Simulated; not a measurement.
# Ga2O3: the cost of one run

Method: DFT PBEsol, scalar-relativistic, plane waves, PAW, and further levels as typed in the inputs.

## (1) The system as given

It takes space group P2_1/m (No. 11, monoclinic). Conventional cell: a = 5.798 Å, b = 3.037 Å, c = 31.693 Å, α = 90.00°, β = 90.00°, γ = 90.00°. Around O (site symmetry m) lie 2 Ga at 1.83 Å. Ga (site symmetry m) is surrounded by 4 O at 1.83 to 1.86 Å. Ga (site symmetry m) is surrounded by 5 O at 1.94 to 2.07 Å. Around O (site symmetry m) lie 3 Ga at 1.83 to 1.94 Å. O (site symmetry m) has 4 Ga at 1.86 to 2.07 Å as nearest neighbours. Ga (site symmetry m) has 6 O at 1.94 to 2.07 Å as nearest neighbours. Only part of the 15 independent sites is listed.

As a file:

```cif
data_structure
_symmetry_space_group_name_H-M 'P 1'
_symmetry_Int_Tables_number 1
_cell_length_a 3.0371
_cell_length_b 5.7981
_cell_length_c 31.6926
_cell_angle_alpha 90.000
_cell_angle_beta 90.000
_cell_angle_gamma 90.000
_cell_volume 558.09
loop_
_atom_site_label
_atom_site_type_symbol
_atom_site_fract_x
_atom_site_fract_y
_atom_site_fract_z
_atom_site_occupancy
O1 O 0.50000 0.74134 0.22087 1
Ga1 Ga 0.00000 0.74903 0.25320 1
Ga2 Ga 0.50000 0.23413 0.27871 1
O2 O 0.00000 0.02697 0.28090 1
O3 O 0.00000 0.47593 0.28419 1
O4 O 0.50000 0.27229 0.34159 1
O5 O 0.50000 0.72126 0.34489 1
Ga3 Ga 0.00000 0.51410 0.34707 1
Ga4 Ga 0.50000 0.99919 0.37258 1
O6 O 0.00000 0.00689 0.40491 1
O7 O 0.00000 0.48956 0.40798 1
Ga5 Ga 0.50000 0.49725 0.44031 1
Ga6 Ga 0.00000 0.98235 0.46582 1
O8 O 0.50000 0.77519 0.46800 1
O9 O 0.50000 0.22416 0.47130 1
O10 O 0.00000 0.02051 0.52870 1
O11 O 0.00000 0.46948 0.53200 1
Ga7 Ga 0.50000 0.26232 0.53418 1
Ga8 Ga 0.00000 0.74742 0.55969 1
O12 O 0.50000 0.75511 0.59202 1
O13 O 0.50000 0.23778 0.59509 1
Ga9 Ga 0.00000 0.24547 0.62742 1
Ga10 Ga 0.50000 0.73057 0.65293 1
O14 O 0.00000 0.52341 0.65511 1
O15 O 0.00000 0.97238 0.65841 1
O16 O 0.50000 0.76873 0.71581 1
O17 O 0.50000 0.21770 0.71910 1
Ga11 Ga 0.00000 0.01054 0.72129 1
Ga12 Ga 0.50000 0.49564 0.74680 1
O18 O 0.00000 0.50333 0.77913 1
```

## (2) Relaxing the atoms: Ga12O18 slab, no spin

Input file input.yaml:

```yaml
crystal:
  lattice:
    - [3.0371, 0.0, 0.0]
    - [0.0, 5.7981, 0.0]
    - [0.0, 0.0, 31.6926092497]
  atoms:
    - { symbol: O, position: [0.5, 0.7413354276, 0.2208716848] }
    - { symbol: Ga, position: [0.0, 0.7490283406, 0.2532040168] }
    - { symbol: Ga, position: [0.5, 0.2341260831, 0.2787106342] }
    - { symbol: O, position: [0.0, 0.0269653263, 0.2808960604] }
    - { symbol: O, position: [0.0, 0.4759340489, 0.2841891683] }
    - { symbol: O, position: [0.5, 0.2722888273, 0.3415940262] }
    - { symbol: O, position: [0.5, 0.7212575499, 0.3448871341] }
    - { symbol: Ga, position: [0.0, 0.5140967931, 0.3470725603] }
    - { symbol: Ga, position: [0.5, 0.9991945356, 0.3725791777] }
    - { symbol: O, position: [0.0, 0.0068874486, 0.4049115097] }
    - { symbol: O, position: [0.0, 0.4895583037, 0.4079800875] }
    - { symbol: Ga, position: [0.5, 0.4972512167, 0.4403124195] }
    - { symbol: Ga, position: [0.0, 0.9823489592, 0.465819037] }
    - { symbol: O, position: [0.5, 0.7751882024, 0.4680044631] }
    - { symbol: O, position: [0.5, 0.224156925, 0.471297571] }
    - { symbol: O, position: [0.0, 0.0205117034, 0.528702429] }
    - { symbol: O, position: [0.0, 0.469480426, 0.5319955369] }
    - { symbol: Ga, position: [0.5, 0.2623196692, 0.534180963] }
    - { symbol: Ga, position: [0.0, 0.7474174117, 0.5596875805] }
    - { symbol: O, position: [0.5, 0.7551103247, 0.5920199125] }
    - { symbol: O, position: [0.5, 0.2377811799, 0.5950884903] }
    - { symbol: Ga, position: [0.0, 0.2454740929, 0.6274208223] }
    - { symbol: Ga, position: [0.5, 0.7305718354, 0.6529274397] }
    - { symbol: O, position: [0.0, 0.5234110786, 0.6551128659] }
    - { symbol: O, position: [0.0, 0.9723798012, 0.6584059738] }
    - { symbol: O, position: [0.5, 0.7687345796, 0.7158108317] }
    - { symbol: O, position: [0.5, 0.2177033022, 0.7191039396] }
    - { symbol: Ga, position: [0.0, 0.0105425454, 0.7212893658] }
    - { symbol: Ga, position: [0.5, 0.4956402879, 0.7467959832] }
    - { symbol: O, position: [0.0, 0.5033332009, 0.7791283152] }
scf:
  occupations: { method: gaussian, width: 0.02 }
output:
  forces: true
  stress: false
  write_density: true
  write_potential: true
  elf: true
  volumetric_format: npy
kpoints:
  mp_grid: { grid: [8, 4, 1] }
hamiltonian:
  xc: pbesol
efield:
  axis: 3
  dipole_correction: true
relax:
  f_tol: 0.02
  max_steps: 120
```

Started as:

```bash
dft run input.yaml --threads 4 --pin off --max-ram 11776MiB --backend cpu --events-out ev --progress --plain --runs-dir out
```

What time and memory should one allow on 4 threads of Intel Xeon Platinum 8488C (Sapphire Rapids), shared host?

About 3.6 min, with a peak of 2.8 GiB.
